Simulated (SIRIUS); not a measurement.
# CuO: single point with PBE

CuO:

```
Cu O
1.0
     0.00000    2.32725    2.32725
     2.32725    0.00000    2.32725
     2.32725    2.32725    0.00000
Cu O
1 1
Direct
  0.00000 0.00000 0.00000
  0.25000 0.25000 0.25000
```

Measurements of this composition are mostly on another form, of space group No. 15.

- Program: SIRIUS 7.10.0
- Task: single point
- Functional: PBE
- Potentials or basis: PseudoDojo 0.4.1 PBE standard (scalar relativistic)
- Cutoff: 1254 eV
- Density cutoff: 5016 eV
- k mesh: 10 × 10 × 10
- Occupations: fermi-dirac, width 0.05 eV
- Spin: no spin polarisation

```yaml
Pressure: -9.8 GPa
Band_gap_on_the_k_mesh: none (metal or under the smearing width)
```

Run time: 74 s on 1 thread of Arm Neoverse V1, with other jobs on the host, peak memory 0.4 GiB.

Caveat: an odd number of electrons without spin polarisation forces a metal; a magnetic or distorted state may lie lower; the run has no spin polarisation; semilocal functionals often make such compounds metallic where correlation or magnetic order opens a gap, which also shifts bond lengths. With open d or f shells a metallic result of PBE can be an artefact of self-interaction; +U or a hybrid may open a gap.
